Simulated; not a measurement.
# ZrMn2N2 (P-3m1) at 2 levels of theory

One geometry, relaxed with PBE; plane waves with PAW potentials, scalar-relativistic. Collinear spin, ending at 2.0 μB a primitive cell. Gaps are the least over mesh and band path; pressure is positive in compression.

```cif
data_structure
_symmetry_space_group_name_H-M 'P 1'
_symmetry_Int_Tables_number 1
_cell_length_a 3.0198
_cell_length_b 3.0198
_cell_length_c 6.6536
_cell_angle_alpha 90.000
_cell_angle_beta 90.000
_cell_angle_gamma 120.000
_cell_volume 52.55
loop_
_atom_site_label
_atom_site_type_symbol
_atom_site_fract_x
_atom_site_fract_y
_atom_site_fract_z
_atom_site_occupancy
Zr1 Zr 0.00000 0.00000 0.00000 1
Mn1 Mn 0.33333 0.66667 0.65188 1
Mn2 Mn 0.66667 0.33333 0.34812 1
N1 N 0.33333 0.66667 0.21835 1
N2 N 0.66667 0.33333 0.78165 1
```

```csv
level,cutoff (eV),k mesh,gap (eV),pressure (GPa),largest moment (μB)
PBE,420,12×12×6,0,0.0,0.99
```

**Question.** What comes out on the same cell with r2SCAN?

**Answer.**
```
 level  cutoff (eV)   k mesh  gap (eV)  pressure (GPa)  largest moment (μB)
r2SCAN          500  12×12×6         0            10.6                 2.22
```

The state reached may not be the lowest one. Moments started parallel, and an antiferromagnetic order may lie lower.

The structure comes from a generated guess; another structure or a mixture of phases may lie lower.

Cost: 4 of the runs behind this (inputs of 5 atoms) took 91 s to 10 min of wall time each, on one thread of Arm Neoverse N1. Of these: PBE cell relaxation (2 runs), 91 s to 8 min each; r2SCAN single point, 10 min. This isn't a like-for-like benchmark. The hosts were shared, so the times are rough. The program was a development build.
